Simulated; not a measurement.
SiAs: reading a single point

```
CELL_PARAMETERS angstrom
0.00000 2.73007 2.73007
2.73007 0.00000 2.73007
2.73007 2.73007 0.00000
ATOMIC_POSITIONS crystal
As 0.25000 0.25000 0.25000
Si 0.00000 0.00000 0.00000
```

Single point with PBE, spin-orbit coupling. Cutoff 420 eV, PAW datasets, 11×11×11 Γ-centred k mesh, fermi-dirac filling (width 0.1 eV).

The state carries no moments; the state need not be the lowest.

(1) Is it stable against the elements?

(2) Is there a gap?

(3) What does the stress say?

(4) Give the Bader charges.

Origin: a known structure type with other elements, at an estimated volume, so it need not be a known compound. Caveats: started without moments under time reversal, so no moment could form.

Results:

(1) 0.42 eV an atom against the elements' usual phases (free molecules for gases, crystals otherwise, with no correction for O₂ or N₂), so at this geometry it isn't bound against them. Relaxing would lower it.

(2) It is a metal, with about 1.6 states/eV a cell as the mean within 0.25 eV of the Fermi level, mostly Si p (34 %), As p (26 %) and Si s (18 %).

(3) The pressure is 8.8 GPa (compression positive), so with the atoms held at these fractions the cell would first expand.

(4) Bader charges in e: Si +0.87, As -0.87. In the mean Si gives up most and As takes most.

The run behind this (2 atoms in its input) took 26 s of wall time on 2 threads (processor not recorded). The command was `dft run input.yaml --threads 2 --pin off --max-ram 5120MiB --backend cpu --events-out ev --progress --plain --runs-dir out`. The program was a development build.
